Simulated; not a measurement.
A crystal relaxed with r2SCAN has space group Cm (No. 8) and a = 14.112 Å, b = 3.511 Å, c = 8.683 Å, β = 100.4°.

```tsv
atom	site	x	y	z
La	2a	0.1356	0.5000	0.4877
Lu	2a	0.3690	0.0000	0.5023
La	2a	0.0385	0.0000	0.8156
Lu	2a	0.2033	0.5000	0.1419
Lu	2a	0.3099	0.0000	0.8637
Lu	2a	0.4708	0.5000	0.1791
Xx	2a	0.1291	0.0000	0.2758
Xx	2a	0.3318	0.5000	0.0267
Xx	2a	0.2974	0.5000	0.3759
Xx	2a	0.4628	0.0000	0.3264
Xx	2a	0.0124	0.5000	0.6385
Xx	2a	0.0018	0.5000	0.0057
Xx	2a	0.1871	0.0000	0.9905
Xx	2a	0.1889	0.0000	0.6626
Xx	2a	0.3616	0.5000	0.7076
```

r2SCAN gives an indirect gap of 3.98 eV, from k = (0.115, 0.115, 0.115) to Y₂; the least direct gap is 4.08 eV at Y₂. With HSE06 the valence top lies at Γ–C (0.94 of the way from Γ) and the conduction bottom at Y₂, 5.08 eV higher; the smallest vertical gap, at Y₂, is 5.20 eV. PBE0 gives an indirect gap of 5.83 eV, from Γ–C (0.94 of the way from Γ) to Y₂; the least direct gap is 5.95 eV at Y₂. Meshes: r2SCAN 8×8×4, HSE06 4×4×2, PBE0 4×4×2. r2SCAN's ε∞ is 4.1, 4.3 and 4.4 along x, y and z.

Task: Which element is Xx?
A. Te
B. O
C. Se
D. S

Result: B. Xx is O: La2Lu4O9 on the sites of the B-type structure (relaxed group Cm). La is surrounded by 7 O at 2.35–2.64 Å; Lu is surrounded by 6 O at 2.15–2.52 Å; La is surrounded by 7 O at 2.32–2.70 Å; Lu is surrounded by 6 O at 2.18–2.44 Å; Lu is surrounded by 7 O at 2.21–2.76 Å; Lu is surrounded by 6 O at 2.16–2.40 Å; O is surrounded by 3 Lu at 2.24–2.44 Å and 2 La at 2.53 Å; O is surrounded by 4 Lu at 2.16–2.24 Å (further sites aren't listed).

All values are calculated for a non-magnetic cell, which may be hypothetical.

The runs are scalar-relativistic, without spin-orbit coupling.

Where an edge lies off the special points, it is a point of the mesh or the k point where a search put PBE's edge or least direct gap, reused for the other functionals, whose own edges may lie a little apart.

Coordinates of k points refer to the reciprocal vectors of the primitive cell of the runs.

The meshes of the hybrids are coarse, so their gaps aren't converged to the digits shown.

For a response run the program warns that the ground state's bands aren't all converged, so ε∞ carries an extra error.

Cost: 7 timed runs behind this (inputs of 15 atoms) took 25 s to 6.9 min of wall time each (median 2 min), on one NVIDIA H100 GPU, with 2 threads of AMD EPYC 7R13 (Zen 3). Of these: r2SCAN single point, 25 s; PBE band structure, 27 s; r2SCAN relaxation, 72 s; PBE relaxation, 2 min; HSE06 single point, 2.7 min; PBE0 single point, 3 min. This isn't a like-for-like benchmark. The hosts were shared, so the times are rough. The program was a development build.
